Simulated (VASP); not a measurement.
A run of VASP 6.6.1 is set up as follows.

Contents of INCAR:

```
SYSTEM = AlP
ALGO     = Normal         ! electronic algorithm
EDIFF    = 1E-7           ! SCF threshold, eV
EDIFFG   = -0.01          ! ionic threshold
ENCUT    = 600            ! plane-wave cutoff, eV
GGA      = PE             ! functional
IBRION   = 2              ! ionic algorithm
ISIF     = 3              ! what is computed and relaxed
ISMEAR   = 0              ! smearing method
LASPH    = .True.         ! aspherical terms in the spheres
LCHARG   = .False.        ! write CHGCAR
LREAL    = .False.        ! projectors in reciprocal space
LWAVE    = .False.        ! write WAVECAR
NELM     = 80             ! most SCF steps
NSW      = 40             ! ionic steps
PREC     = Accurate       ! precision mode
SIGMA    = 0.05           ! smearing width, eV
```

File KPOINTS:

```
k-points
0
Gamma
  8 8 8
  0 0 0
```

The input POSCAR:

```
AlP
1.0
    0.0000000000      2.8212533900      2.8212533900
    2.8212533900      0.0000000000      2.8212533900
    2.8212533900      2.8212533900      0.0000000000
Al P
1 1
Direct
    0.5000000000      0.5000000000      0.5000000000
    0.0000000000      0.0000000000      0.0000000000
```

Potentials or basis: VASP PAW PBE potentials, release 64 (Al, P).

Launch:

```console
$ cat potpaw_PBE.64/Al/POTCAR potpaw_PBE.64/P/POTCAR > POTCAR
$ mpirun -np 1 vasp_std > vasp.out
```

Problem. What does it give for the relaxed volume?

Solution. 16.27 Å³/atom.

Problem. Predict the band gap on the k mesh.

Solution. None (metal or under the smearing width).

Problem. Predict the relaxed cell.

Solution. a = 3.584 Å, b = 3.584 Å, c = 3.584 Å, α = 60.00°, β = 60.00°, γ = 60.00°.

Final structure:
```xyz
2
Lattice="0.0000 2.5340 2.5340 2.5340 0.0000 2.5340 2.5340 2.5340 0.0000" Properties=species:S:1:pos:R:3 pbc="T T T"
Al    2.5340    2.5340    2.5340
P     0.0000    0.0000    0.0000
```

Caveat: the volume moved by over 15 % at a fixed basis, so the end points are rough.

The PBE cell relaxation behind this (2 atoms in its input) took 25 s (wall time) on one MPI rank of AMD EPYC 7R13 (Zen 3). The host was shared, so the time is rough.
